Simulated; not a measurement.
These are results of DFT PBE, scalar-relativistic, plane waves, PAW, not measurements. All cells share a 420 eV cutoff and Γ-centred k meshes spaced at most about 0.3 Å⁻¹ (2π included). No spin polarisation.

These are static total energies at zero pressure.

Two forms of YInC6N6 were relaxed alike.

1.

```cif
data_structure
_symmetry_space_group_name_H-M 'Fm-3m'
_symmetry_Int_Tables_number 225
_cell_length_a 11.8057
_cell_length_b 11.8057
_cell_length_c 11.8057
_cell_angle_alpha 90.000
_cell_angle_beta 90.000
_cell_angle_gamma 90.000
_cell_volume 1645.40
loop_
_atom_site_label
_atom_site_type_symbol
_atom_site_symmetry_multiplicity
_atom_site_Wyckoff_symbol
_atom_site_fract_x
_atom_site_fract_y
_atom_site_fract_z
_atom_site_occupancy
Y1 Y 4 a 0.00000 0.00000 0.00000 1
In1 In 4 b 0.50000 0.00000 0.00000 1
C1 C 24 e 0.21282 0.00000 0.00000 1
N1 N 24 e 0.31154 0.00000 0.00000 1
```

2.

```cif
data_structure
_symmetry_space_group_name_H-M 'Fm-3m'
_symmetry_Int_Tables_number 225
_cell_length_a 11.7362
_cell_length_b 11.7362
_cell_length_c 11.7362
_cell_angle_alpha 90.000
_cell_angle_beta 90.000
_cell_angle_gamma 90.000
_cell_volume 1616.55
loop_
_atom_site_label
_atom_site_type_symbol
_atom_site_symmetry_multiplicity
_atom_site_Wyckoff_symbol
_atom_site_fract_x
_atom_site_fract_y
_atom_site_fract_z
_atom_site_occupancy
Y1 Y 4 b 0.50000 0.00000 0.00000 1
In1 In 4 a 0.00000 0.00000 0.00000 1
C1 C 24 e 0.19872 0.00000 0.00000 1
N1 N 24 e 0.29809 0.00000 0.00000 1
```

Question: Which arrangement of the elements on these sites is preferred, and by what margin?

Answer: Cell 2 is lower, by 97 meV/atom. The two share one framework of sites and differ in which element sits where. Cell 1 has space group Fm-3m (No. 225), 29.4 Å³/atom and a gap of 4.57 eV on its mesh; cell 2 has space group Fm-3m (No. 225), 28.9 Å³/atom and a gap of 4.46 eV. The shortest distance is 1.17 Å (C–N) in cell 1 and 1.17 Å (C–N) in cell 2. Even the lower one lies +0.09 eV/atom against the reference forms of the elements (uncorrected), a margin that errors in the energy of the gaseous reference can exceed. In cell 1, Y is surrounded by 6 C at 2.51 Å; In is surrounded by 6 N at 2.22 Å; C is surrounded by 1 N at 1.17 Å and 1 Y at 2.51 Å; N is surrounded by 1 C at 1.17 Å and 1 In at 2.22 Å. In cell 2, Y is surrounded by 6 N at 2.37 Å; around In lie 6 C at 2.33 Å; C is surrounded by 1 N at 1.17 Å and 1 In at 2.33 Å; N is surrounded by 1 C at 1.17 Å and 1 Y at 2.37 Å. Both come from invented guesses.

Kohn–Sham gaps at this level usually fall short of measured ones. Cells relaxed within their symmetry can be saddle points.
